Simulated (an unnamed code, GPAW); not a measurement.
## Ballistic transport through benzene-1,4-dithiol between two Ag chains, from relaxation to T(E)

How well does benzene-1,4-dithiol between two Ag chains conduct once its atoms have relaxed, and how much do cheaper levels lose?

Program: GPAW 26.7.0 and the unnamed code. Level of theory: unnamed-code plane waves; relaxation of the junction with the lead ends held; PAW set soft_1, in the first sound run; inputs show where later runs differ. Results are calculated unless marked as measured.

## (1) Set-up

The cell holds 26 atoms: 14 Ag, 2 S, 4 H and 6 C. Cell: a = 11.445 Å, b = 9.011 Å, c = 43.531 Å, α = 90.0°, β = 90.0°, γ = 90.0°. Regions: left lead, 7 atoms (7 Ag); channel, 12 atoms (2 S, 4 H and 6 C); right lead, 7 atoms (7 Ag). Vacuum lies along a and b. The structure is stacked along c, and the current runs across the ab planes.

## (2) Relaxing the atoms

Transmission follows bond lengths closely, so the atoms between the held lead ends are relaxed first, from a slightly shaken start that lets symmetry break.

input.yaml reads:

```yaml
crystal:
  lattice:
    - [11.4453946265, 0.0, 0.0]
    - [0.0, 9.0112681163, 0.0]
    - [0.0, 0.0, 43.5312451585]
  atoms:
    - { symbol: Ag, position: [0.5, 0.5, 0.0305527672] }
    - { symbol: Ag, position: [0.5, 0.5, 0.0916583017] }
    - { symbol: Ag, position: [0.5, 0.5, 0.1527638361] }
    - { symbol: Ag, position: [0.5, 0.5, 0.2138693705] }
    - { symbol: Ag, position: [0.5, 0.5, 0.274974905] }
    - { symbol: Ag, position: [0.4949541334, 0.489949932, 0.3368760494] }
    - { symbol: Ag, position: [0.5040962727, 0.5044261829, 0.3968899158] }
    - { symbol: S, position: [0.3811091754, 0.637433964, 0.4348294462] }
    - { symbol: H, position: [0.6280329099, 0.6395345421, 0.4540407854] }
    - { symbol: C, position: [0.4518141877, 0.6384697908, 0.4700072257] }
    - { symbol: C, position: [0.5695748739, 0.6365682979, 0.4726295712] }
    - { symbol: H, position: [0.2785945275, 0.6393994877, 0.4945403753] }
    - { symbol: C, position: [0.3798150673, 0.6353369397, 0.4976861559] }
    - { symbol: C, position: [0.62359066, 0.6392736077, 0.5020407829] }
    - { symbol: H, position: [0.7106924095, 0.6460350216, 0.5047023573] }
    - { symbol: C, position: [0.4356003262, 0.6371978282, 0.5254608013] }
    - { symbol: C, position: [0.5517611996, 0.6331170939, 0.5292770425] }
    - { symbol: H, position: [0.3785666012, 0.6423409354, 0.5485842957] }
    - { symbol: S, position: [0.6196716643, 0.639564365, 0.565491335] }
    - { symbol: Ag, position: [0.497563222, 0.5009206474, 0.6022021862] }
    - { symbol: Ag, position: [0.4991788251, 0.4989872577, 0.6631233164] }
    - { symbol: Ag, position: [0.5, 0.5, 0.725025095] }
    - { symbol: Ag, position: [0.5, 0.5, 0.7861306295] }
    - { symbol: Ag, position: [0.5, 0.5, 0.8472361639] }
    - { symbol: Ag, position: [0.5, 0.5, 0.9083416983] }
    - { symbol: Ag, position: [0.5, 0.5, 0.9694472328] }
kpoints:
  mp_grid: { grid: [1, 1, 2] }
hamiltonian:
  xc: pbe
  pseudopotentials: { kind: paw, paw: { folder: soft_1 } }
scf:
  occupations: { method: fermi_dirac, width: 0.1 }
relax:
  f_tol: 0.03
  max_steps: 80
  constraints: [{ sites: [0, 1, 2, 3, 4, 21, 22, 23, 24, 25] }]
```

On the command line:

```
$ dft run input.yaml --threads 4 --pin off --max-ram 8192MiB --backend cpu --events-out ev --progress --plain --runs-dir out
```

Numbers of over 12 decimals in the logs are rounded to 6 here.

The log of the run:

```text
Engine: dft, x86_64-unknown-linux-gnu
Pseudopotentials: kind: paw
Pseudopotential: Ag, paw, valence charge 19, recommended cutoff 420 eV (normal), soft_1/Ag.paw
Pseudopotential: S, paw, valence charge 6, recommended cutoff 420 eV (normal), soft_1/S.paw
Pseudopotential: H, paw, valence charge 1, recommended cutoff 420 eV (normal), soft_1/H.paw
Pseudopotential: C, paw, valence charge 4, recommended cutoff 420 eV (normal), soft_1/C.paw
Functional definition: PBE
  parameter kappa = 0.804
  parameter beta = 0.066725
  exchange = pbe_x(kappa = kappa, mu = beta*pi^2/3)
  correlation = pbe_c(beta = beta)
Crystal: 26 atoms, lattice volume = 4489.705 Å³
Basis set: ecut = 420 eV, 87685 PW (Γ), exchange–correlation on 160×128×600 points (8 copies of the dense FFT grid, shifted against one another)
Bands: 184, of which v1, the nominal top of the filled ones, is band 153 counted from 1 (152 counted from 0)
Symmetry: 1 space group operations
Space group: P1 (ITA 1), of the structure as read, at distance tolerance 1.6e-4 Å
k-points: 2
Non-local potential: Ag, projectors of the file, l = 0: 3, l = 1: 2, l = 2: 2, l = 3: 1
Non-local potential: S, projectors of the file, l = 0: 2, l = 1: 2, l = 2: 1
Non-local potential: H, projectors of the file, l = 0: 2, l = 1: 1
Non-local potential: C, projectors of the file, l = 0: 2, l = 1: 2, l = 2: 1
PAW form: soft (Blöchl's): semilocal exchange-correlation on the pseudo side does not see the compensation charge
PAW one-centre angular grid: Ag, 590 points (default); XC on 64 Gauss nodes
PAW one-centre angular grid: S, 110 points (default); XC on 64 Gauss nodes
PAW one-centre angular grid: H, 110 points (default); XC on 64 Gauss nodes
PAW one-centre angular grid: C, 110 points (default); XC on 64 Gauss nodes
Initial density: superposition of atomic densities (neutral atoms: chi_scale 0, normalization atom)
Initial wavefunctions: pseudopotential atomic-orbital guess
Functional: x = pbe(κ = 0.804, μ = 0.219515), c = pbe(β = 0.066725)
SCF iter   1: F=—  HF=-109631.392757 eV  |F-HF|=—  |Δ(HF+E_count)|=         —  Δρ=2.34e-2  dr2=8.48e1  ethr=3.10e-3  ⟨swp⟩=8.0  Hψ=1780  notcnv=0  defer=26
preconditioner: auto → LDOS  [insulator: Δε(μ)=0.229 eV  Ē_g=6.705 eV  σ=0.100 eV  W_gap=0.51  n_scr=402 (ndim 8)  ℏωp=7.6 eV  f_vac=0.793  D(μ)=9.76/eV (n_scr^D=18)  ε∞_Penn≈2.3  β→1.0]
SCF iter   2: F=—  HF=-109622.909158 eV  |F-HF|=—  |Δ(HF+E_count)|=    8.48e0  Δρ=1.20e-2  dr2=7.70e0  ethr=3.10e-3  ⟨swp⟩=4.0  Hψ=897  notcnv=0  defer=27
SCF iter   3: F=—  HF=-109622.204919 eV  |F-HF|=—  |Δ(HF+E_count)|=   7.04e-1  Δρ=7.27e-3  dr2=3.36e0  ethr=2.52e-3  ⟨swp⟩=3.5  Hψ=879  notcnv=0  defer=26
SCF iter   4: F=—  HF=-109621.537360 eV  |F-HF|=—  |Δ(HF+E_count)|=   6.68e-1  Δρ=1.95e-3  dr2=3.94e-1  ethr=1.10e-3  ⟨swp⟩=2.5  Hψ=645  notcnv=0  defer=26
SCF iter   5: F=—  HF=-109621.472417 eV  |F-HF|=—  |Δ(HF+E_count)|=   6.49e-2  Δρ=9.82e-4  dr2=8.97e-2  ethr=1.29e-4  ⟨swp⟩=2.0  Hψ=566  notcnv=0  defer=26
SCF iter   6: F=—  HF=-109621.462438 eV  |F-HF|=—  |Δ(HF+E_count)|=   9.98e-3  Δρ=6.62e-4  dr2=5.38e-2  ethr=2.93e-5  ⟨swp⟩=2.0  Hψ=504  notcnv=0  defer=26
SCF iter   7: F=—  HF=-109621.459544 eV  |F-HF|=—  |Δ(HF+E_count)|=   2.89e-3  Δρ=4.57e-4  dr2=2.09e-2  ethr=1.76e-5  ⟨swp⟩=2.0  Hψ=602  notcnv=0  defer=26
SCF iter   8: F=—  HF=-109621.455703 eV  |F-HF|=—  |Δ(HF+E_count)|=   3.84e-3  Δρ=2.19e-4  dr2=3.70e-3  ethr=6.83e-6  ⟨swp⟩=2.0  Hψ=609  notcnv=0  defer=26
SCF iter   9: F=—  HF=-109621.455279 eV  |F-HF|=—  |Δ(HF+E_count)|=   4.24e-4  Δρ=1.21e-4  dr2=1.25e-3  ethr=1.21e-6  ⟨swp⟩=2.0  Hψ=590  notcnv=0  defer=26
SCF iter  10: F=—  HF=-109621.455170 eV  |F-HF|=—  |Δ(HF+E_count)|=   1.09e-4  Δρ=4.96e-5  dr2=1.51e-4  ethr=4.10e-7  ⟨swp⟩=2.0  Hψ=532  notcnv=0  defer=26
SCF iter  11: F=—  HF=-109621.455217 eV  |F-HF|=—  |Δ(HF+E_count)|=   4.71e-5  Δρ=2.04e-5  dr2=2.70e-5  ethr=4.92e-8  ⟨swp⟩=2.0  Hψ=614  notcnv=0  defer=26
SCF iter  12: F=-109621.455242 eV  HF=-109621.455237 eV  |F-HF|=5.03e-6  |Δ(HF+E_count)|=   2.00e-5  Δρ=7.75e-6  dr2=5.16e-6  ethr=7.35e-9  ⟨swp⟩=4.0  Hψ=1179  notcnv=0
SCF 1 converged in 12 iterations: F = -109621.455242 eV  dr2 = 5.16e-6
  greatest PAW one-centre occupation: 1.001 electrons in one spin orbital (limit 2), on the Ag atom at site 19 (counted from 0), in its partial waves of l = 0
relax step   1: F+E_penalty+E_count = -109621.45524235 eV  Δ(F+E_penalty+E_count) = +0.000e0 eV  max|allowed force component| = 4.956e0 eV/Å  Δτ_max = 0.0000 Å  (12 SCF iters, dr2 threshold 2.25e-5 eV, accepted)
Initial density: handed on by an earlier stage of this run
Initial wavefunctions: those handed on with the density
iter 1 solved again at ethr=1.50e-4 eV; its pass at ethr=3.10e-3 eV (dr2=4.59e-1 eV) is discarded
SCF iter   1: F=—  HF=-109622.256419 eV  |F-HF|=—  |Δ(HF+E_count)|=         —  Δρ=3.16e-3  dr2=3.96e-1  ethr=1.50e-4  ⟨swp⟩=2.0  Hψ=1445  notcnv=0  defer=23
preconditioner: auto → LDOS  [metal: Δε(μ)=0.055 eV  Ē_g=7.049 eV  σ=0.100 eV  W_gap=0.14  n_scr=402 (ndim 8)  ℏωp=7.7 eV  f_vac=0.807  D(μ)=10.51/eV (n_scr^D=18)  β→1.0]
SCF iter   2: F=—  HF=-109622.203336 eV  |F-HF|=—  |Δ(HF+E_count)|=   5.31e-2  Δρ=1.19e-3  dr2=8.88e-2  ethr=1.30e-4  ⟨swp⟩=3.0  Hψ=763  notcnv=0  defer=23
SCF iter   3: F=—  HF=-109622.184579 eV  |F-HF|=—  |Δ(HF+E_count)|=   1.88e-2  Δρ=4.24e-4  dr2=2.11e-2  ethr=2.90e-5  ⟨swp⟩=3.0  Hψ=732  notcnv=0  defer=25
SCF iter   4: F=—  HF=-109622.181066 eV  |F-HF|=—  |Δ(HF+E_count)|=   3.51e-3  Δρ=1.43e-4  dr2=1.34e-3  ethr=6.91e-6  ⟨swp⟩=2.5  Hψ=508  notcnv=0  defer=25
SCF iter   5: F=—  HF=-109622.180985 eV  |F-HF|=—  |Δ(HF+E_count)|=   8.14e-5  Δρ=6.05e-5  dr2=2.31e-4  ethr=4.39e-7  ⟨swp⟩=2.0  Hψ=590  notcnv=0  defer=25
SCF iter   6: F=-109622.181043 eV  HF=-109622.181060 eV  |F-HF|=1.65e-5  |Δ(HF+E_count)|=   7.53e-5  Δρ=3.46e-5  dr2=7.73e-5  ethr=3.27e-8  ⟨swp⟩=3.0  Hψ=1447  notcnv=0
SCF 2 converged in 6 iterations: F = -109622.181043 eV  dr2 = 7.73e-5
relax step   2: F+E_penalty+E_count = -109622.18104341 eV  Δ(F+E_penalty+E_count) = -7.258e-1 eV  max|allowed force component| = 1.837e0 eV/Å  Δτ_max = 0.1693 Å  (6 SCF iters, dr2 threshold 1.00e-4 eV, accepted)
SCF iter   1: F=—  HF=-109622.371329 eV  |F-HF|=—  |Δ(HF+E_count)|=         —  Δρ=2.25e-3  dr2=1.91e-1  ethr=1.40e-3  ⟨swp⟩=5.0  Hψ=1008  notcnv=0  defer=10
preconditioner: auto → LDOS  [metal: Δε(μ)=0.064 eV  Ē_g=7.064 eV  σ=0.100 eV  W_gap=0.16  n_scr=402 (ndim 8)  ℏωp=7.7 eV  f_vac=0.808  D(μ)=10.40/eV (n_scr^D=18)  β→1.0]
[...]
relax step  12: F+E_penalty+E_count = -109622.63181283 eV  Δ(F+E_penalty+E_count) = -1.170e-2 eV  max|allowed force component| = 8.544e-2 eV/Å  Δτ_max = 0.1959 Å  (9 SCF iters, dr2 threshold 4.61e-6 eV, accepted)
relax step  13: F+E_penalty+E_count = -109622.64441375 eV  Δ(F+E_penalty+E_count) = -1.260e-2 eV  max|allowed force component| = 1.212e-1 eV/Å  Δτ_max = 0.1932 Å  (9 SCF iters, dr2 threshold 7.30e-6 eV, accepted)
relax step  14: F+E_penalty+E_count = -109622.65491916 eV  Δ(F+E_penalty+E_count) = -1.051e-2 eV  max|allowed force component| = 4.999e-2 eV/Å  Δτ_max = 0.1941 Å  (9 SCF iters, dr2 threshold 1.47e-5 eV, accepted)
relax step  15: F+E_penalty+E_count = -109622.66040727 eV  Δ(F+E_penalty+E_count) = -5.488e-3 eV  max|allowed force component| = 5.363e-2 eV/Å  Δτ_max = 0.1939 Å  (11 SCF iters, accepted)
relax step  16: F+E_penalty+E_count = -109622.66249676 eV  Δ(F+E_penalty+E_count) = -2.089e-3 eV  max|allowed force component| = 5.725e-2 eV/Å  Δτ_max = 0.1150 Å  (11 SCF iters, accepted)
relax step  17: F+E_penalty+E_count = -109622.66595655 eV  Δ(F+E_penalty+E_count) = -3.460e-3 eV  max|allowed force component| = 3.074e-2 eV/Å  Δτ_max = 0.0793 Å  (7 SCF iters, dr2 threshold 3.28e-6 eV, accepted)
relax step  18: F+E_penalty+E_count = -109622.66682798 eV  Δ(F+E_penalty+E_count) = -8.714e-4 eV  max|allowed force component| = 2.723e-2 eV/Å  Δτ_max = 0.0569 Å  (10 SCF iters, accepted)
relax step  19: F+E_penalty+E_count = -109622.66741182 eV  Δ(F+E_penalty+E_count) = -5.838e-4 eV  max|allowed force component| = 1.534e-2 eV/Å  Δτ_max = 0.0489 Å  (10 SCF iters, accepted)
SCF iter   1: F=—  HF=-109622.731781 eV  |F-HF|=—  |Δ(HF+E_count)|=         —  Δρ=2.62e-3  dr2=2.13e-1  ethr=6.95e-4  ⟨swp⟩=7.0  Hψ=972  notcnv=0  defer=18
preconditioner: auto → LDOS  [metal: Δε(μ)=0.020 eV  Ē_g=7.063 eV  σ=0.100 eV  W_gap=0.05  n_scr=402 (ndim 8)  ℏωp=7.7 eV  f_vac=0.807  D(μ)=11.03/eV (n_scr^D=18)  β→1.0]
SCF iter   2: F=—  HF=-109622.691152 eV  |F-HF|=—  |Δ(HF+E_count)|=   4.06e-2  Δρ=1.13e-3  dr2=8.21e-2  ethr=6.98e-5  ⟨swp⟩=3.0  Hψ=837  notcnv=0  defer=32
SCF iter   3: F=—  HF=-109622.667378 eV  |F-HF|=—  |Δ(HF+E_count)|=   2.38e-2  Δρ=1.35e-4  dr2=6.47e-4  ethr=2.68e-5  ⟨swp⟩=3.0  Hψ=707  notcnv=0  defer=32
SCF iter   4: F=—  HF=-109622.667441 eV  |F-HF|=—  |Δ(HF+E_count)|=   6.33e-5  Δρ=5.39e-5  dr2=2.41e-4  ethr=2.11e-7  ⟨swp⟩=2.5  Hψ=590  notcnv=0  defer=32
SCF iter   5: F=—  HF=-109622.667483 eV  |F-HF|=—  |Δ(HF+E_count)|=   4.16e-5  Δρ=1.56e-5  dr2=1.94e-5  ethr=7.89e-8  ⟨swp⟩=2.0  Hψ=557  notcnv=0  defer=32
SCF iter   6: F=—  HF=-109622.667547 eV  |F-HF|=—  |Δ(HF+E_count)|=   6.39e-5  Δρ=1.10e-5  dr2=1.21e-5  ethr=6.34e-9  ⟨swp⟩=2.0  Hψ=612  notcnv=0  defer=23
SCF iter   7: F=—  HF=-109622.667548 eV  |F-HF|=—  |Δ(HF+E_count)|=   1.27e-6  Δρ=6.58e-6  dr2=4.27e-6  ethr=3.94e-9  ⟨swp⟩=2.0  Hψ=499  notcnv=0  defer=23
SCF iter   8: F=—  HF=-109622.667548 eV  |F-HF|=—  |Δ(HF+E_count)|=   3.73e-7  Δρ=3.79e-6  dr2=1.49e-6  ethr=1.40e-9  ⟨swp⟩=2.0  Hψ=519  notcnv=0  defer=23
SCF iter   9: F=—  HF=-109622.667548 eV  |F-HF|=—  |Δ(HF+E_count)|=   2.47e-7  Δρ=2.16e-6  dr2=3.18e-7  ethr=4.86e-10  ⟨swp⟩=2.0  Hψ=521  notcnv=0  defer=23
SCF iter  10: F=—  HF=-109622.667548 eV  |F-HF|=—  |Δ(HF+E_count)|=   7.09e-8  Δρ=1.34e-6  dr2=1.00e-7  ethr=3.27e-11  ⟨swp⟩=5.0  Hψ=1356  notcnv=0
SCF iter  11: F=-109622.667548 eV  HF=-109622.667548 eV  |F-HF|=1.73e-8  |Δ(HF+E_count)|=  8.88e-10  Δρ=3.20e-7  dr2=5.72e-9  ethr=3.27e-11  ⟨swp⟩=4.0  Hψ=1180  notcnv=0
SCF 20 converged in 11 iterations: F = -109622.667548 eV  dr2 = 5.72e-9
relax step  20: F+E_penalty+E_count = -109622.66754819 eV  Δ(F+E_penalty+E_count) = -1.364e-4 eV  max|allowed force component| = 1.287e-2 eV/Å  Δτ_max = 0.0690 Å  (11 SCF iters, accepted)
SCF converged after 11 iterations
Free energy (F): -109622.667548 eV
Harris-Foulkes:  -109622.667548 eV  (|F-HF|=1.73e-8)
Internal energy: -109622.338991 eV  (E = F + TS)
E sigma→0 (E₀):  -109622.503270 eV
Entropy (-TS):   -0.328557 eV (-12.637 meV/atom)
Fermi energy:    -3.599385 eV
--- Per-component energies (eV) ---
  E_band       = -8873.568966
  E_kinetic    = 7356.556704
  E_local      = -107372.619774  (includes V_loc(G=0)·N_el)
  E_nonlocal   = 677.657414
  E_hartree    = 50470.234912
  E_xc         = -2687.920169
  E_vxc        = -3326.943157  (∫ρ·V_xc dr)
  E_paw        = -57238.124192  (= ΣΔE_a)
  E_vpaw       = -7148.690154  (= ΣTr[D̂ρ^β])
  E_aug_tail   = 0.001113  (compensation charges beyond the density's cutoff)
  E_ewald      = -828.124999
  E_smearing   = -0.328557  (= −TS)
  E_closure    = -0.000000  (closes the sum)
  Σ components = -109622.667548   (vs F -109622.667548, Δ=0.00e0)
--- Forces (eV/Å), atoms counted from 1 ---
  atom   1  Ag     0.00019949    -0.00006042    -0.01034263
  atom   2  Ag    -0.00045590     0.00010217     0.00998339
  atom   3  Ag    -0.00616211     0.00157183    -0.00695427
  atom   4  Ag     0.02706858    -0.00627584     0.01672624
  atom   5  Ag    -0.02098539     0.00268899     0.26556608
  atom   6  Ag    -0.00906040     0.00184161     0.00266478
  atom   7  Ag     0.00981115     0.00106821    -0.00488291
  atom   8  S     -0.00730682     0.00071110    -0.00053209
  atom   9  H     -0.00190598    -0.00129758    -0.00191567
  atom  10  C      0.00372709    -0.00742206     0.00070730
  atom  11  C      0.00095327     0.00466728     0.00226759
  atom  12  H     -0.00000395    -0.00236749     0.00041757
  atom  13  C     -0.00057849     0.00354916    -0.00102359
  atom  14  C     -0.00115633    -0.00797330    -0.00062365
  atom  15  H      0.00026105     0.00402493    -0.00009875
  atom  16  C     -0.00175408     0.01287141    -0.00520405
  atom  17  C      0.00368152    -0.00279561     0.00434938
  atom  18  H      0.00129025    -0.00415034     0.00223406
  atom  19  S     -0.00281991     0.00237116    -0.00095708
  atom  20  Ag    -0.00424485    -0.00629431     0.00418469
  atom  21  Ag     0.00912714     0.00460779    -0.00088677
  atom  22  Ag     0.02023216     0.00606091    -0.26660521
  atom  23  Ag    -0.02608116    -0.00987218    -0.01620455
  atom  24  Ag     0.00591300     0.00239273     0.00666749
  atom  25  Ag     0.00044147     0.00016023    -0.00983598
  atom  26  Ag    -0.00019045    -0.00008672     0.01029677
  max |Σ_I F_I| component: 9.37e-5 eV/Å
--- Relaxed structure (20 steps of the walk, 20 accepted, 0 SCFs on fresh bases) ---
  F+E_penalty+E_count = -109622.66754819 eV   max|allowed force component| = 1.287e-2 eV/Å
  atoms:
    - { symbol: Ag, position: [0.500000, 0.5, 0.030553] }
    - { symbol: Ag, position: [0.500000, 0.5, 0.091658] }
    - { symbol: Ag, position: [0.500000, 0.5, 0.152764] }
    - { symbol: Ag, position: [0.500000, 0.5, 0.2138693705] }
    - { symbol: Ag, position: [0.500000, 0.5, 0.274975] }
    - { symbol: Ag, position: [0.584541, 0.473649, 0.332839] }
    - { symbol: Ag, position: [0.483639, 0.495093, 0.388913] }
    - { symbol: S, position: [0.373010, 0.500501, 0.435885] }
    - { symbol: H, position: [0.625908, 0.496252, 0.453146] }
    - { symbol: C, position: [0.447978, 0.498726, 0.470355] }
    - { symbol: C, position: [0.571365, 0.497029, 0.473685] }
    - { symbol: H, position: [0.284816, 0.500294, 0.495741] }
    - { symbol: C, position: [0.379745, 0.499259, 0.497791] }
    - { symbol: C, position: [0.622558, 0.496510, 0.502397] }
    - { symbol: H, position: [0.717484, 0.495076, 0.504446] }
    - { symbol: C, position: [0.430940, 0.498965, 0.526503] }
    - { symbol: C, position: [0.554325, 0.497965, 0.529829] }
    - { symbol: H, position: [0.376402, 0.499923, 0.547042] }
    - { symbol: S, position: [0.629305, 0.499293, 0.564306] }
    - { symbol: Ag, position: [0.518089, 0.494926, 0.611189] }
    - { symbol: Ag, position: [0.419104, 0.459045, 0.667168] }
    - { symbol: Ag, position: [0.500000, 0.5, 0.725025] }
    - { symbol: Ag, position: [0.500000, 0.5, 0.786131] }
    - { symbol: Ag, position: [0.500000, 0.5, 0.847236] }
    - { symbol: Ag, position: [0.500000, 0.5, 0.908342] }
    - { symbol: Ag, position: [0.500000, 0.5, 0.969447] }
```

Run time: 6.4 min. Hardware: 4 threads of Intel Xeon Platinum 8488C (Sapphire Rapids), shared host; peak memory 7 GiB.

The steps of the relaxation:

```csv
step,energy less that of the first step (eV),largest force component (eV/Å)
1,0.0000,4.9560
2,-0.7258,1.8371
3,-0.8796,0.7795
4,-0.9628,0.1875
5,-1.0255,0.1889
6,-1.0836,0.1368
7,-1.1158,0.0872
8,-1.1350,0.0504
9,-1.1457,0.0551
10,-1.1547,0.0545
11,-1.1649,0.0686
12,-1.1766,0.0854
13,-1.1892,0.1212
14,-1.1997,0.0500
15,-1.2052,0.0536
16,-1.2073,0.0572
17,-1.2107,0.0307
18,-1.2116,0.0272
19,-1.2122,0.0153
20,-1.2123,0.0129
```

The atoms that moved most (Å):

```
atom      dx      dy      dz  length
 H15   0.078  -1.360  -0.011   1.363
  H9  -0.024  -1.291  -0.039   1.292
 C14  -0.012  -1.286   0.015   1.287
 H18  -0.025  -1.283  -0.067   1.285
 S19   0.110  -1.264  -0.052   1.270
 C10  -0.044  -1.259   0.015   1.260
 C11   0.020  -1.257   0.046   1.258
 H12   0.071  -1.254   0.052   1.257
```

This step gave:

```yaml
free_energy: -109622.6675 eV
smearing_term_ts: 0.3286 eV
symmetry_operations: 1
```

The relaxation lowered the energy of the cell by 1.21 eV.

[end of part 1 of 4]

[Logs are printed without paths, hosts, clocks, repeated set-up lines and the standing remarks that a program may print on its own settings, such as how far it seeks lower states.]

[Hosts, paths, dates, database ids (printed as entryN), source tags and the programs' standing remarks are cut or masked in the printed files.]
